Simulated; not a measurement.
Theory: DFT PBE, scalar-relativistic, plane waves, PAW. Settings: cutoff 420 eV, Γ-centred meshes spaced at most about 0.3 Å⁻¹, and about 0.25 Å⁻¹ or finer for metals (2π included), Gaussian smearing. No spin polarisation.

Each guess is relaxed in cell and atoms at zero pressure, on a coarse mesh first where it starts far from rest and then on a converged one. The steps can't lower the symmetry of the start, but it can rise. Energies are static (0 K, no zero-point motion).

Two unrelaxed guesses for Ga2Te3O:

A.

```
Ga Te O
1.0
     3.11123    1.79627    4.92242
    -3.11123    1.79627    4.92242
     0.00000   -3.59254    4.92242
Ga Te O
2 3 1
Direct
  0.62569 0.62569 0.62569
  0.37431 0.37431 0.37431
  0.00000 0.50000 0.00000
  0.50000 0.00000 0.00000
  0.00000 0.00000 0.50000
  0.00000 0.00000 0.00000
```

B.

```
Ga Te O
1.0
     6.19977    0.00000    0.00000
    -3.09988    5.36916    0.00000
     0.00000    0.00000    5.17758
Ga Te O
2 3 1
Direct
  0.33333 0.66667 0.00000
  0.66667 0.33333 0.00000
  0.50000 0.00000 0.00000
  0.00000 0.50000 0.00000
  0.50000 0.50000 0.00000
  0.00000 0.00000 0.00000
```

Question: Which guess leads to the lower structure, and by how much?

Answer: A ends lower, by 0.62 eV/atom. A: R-3m at 27.5 Å³/atom → R-3m at 24.1 Å³/atom; B: P6/mmm at 28.7 Å³/atom → P6/mmm at 40.1 Å³/atom. Counting O or Te atoms around Ga (for each partner element, those within 1.25 times its shortest distance or 1.15 times the sum of covalent radii, where it is the nearest in units of that sum or under 1.3), the end of A and the end of B both have Ga 3. The end of B holds Te–Te chains (shortest 2.82 Å); in the end of A the shortest Te–Te distance is 3.69 Å. End of A. Conventional cell: a = 7.485 Å, c = 8.956 Å. Ga has 1 Ga at 2.51 Å, 3 Te at 2.77 Å and 1 O at 3.23 Å; around Te lie 2 O at 2.63 Å and 2 Ga at 2.77 Å; O has 6 Te at 2.63 Å and 2 Ga at 3.23 Å. End of B. Conventional cell: a = 9.932 Å, c = 2.816 Å. Ga has 2 Ga at 2.82 Å and 3 Te at 2.87 Å; Te is surrounded by 2 Te at 2.82 Å and 2 Ga at 2.87 Å; around O lie 2 O at 2.82 Å (long against the sum of covalent radii).

Ends held by symmetry can be saddle points. Neither end is the lowest form computed: that has space group P-3m1 (No. 164) and lies 193 meV/atom below the better end. Even the lowest of the cells shown lies +0.09 eV/atom against the elements. Spin–orbit coupling, which can matter for Te, is left out. O stands nearly free of neighbours here, and without spin polarisation the energy of such atoms comes out too high. Some structure types and database cells were kept out of the candidates from the start, so a known form may be missing.
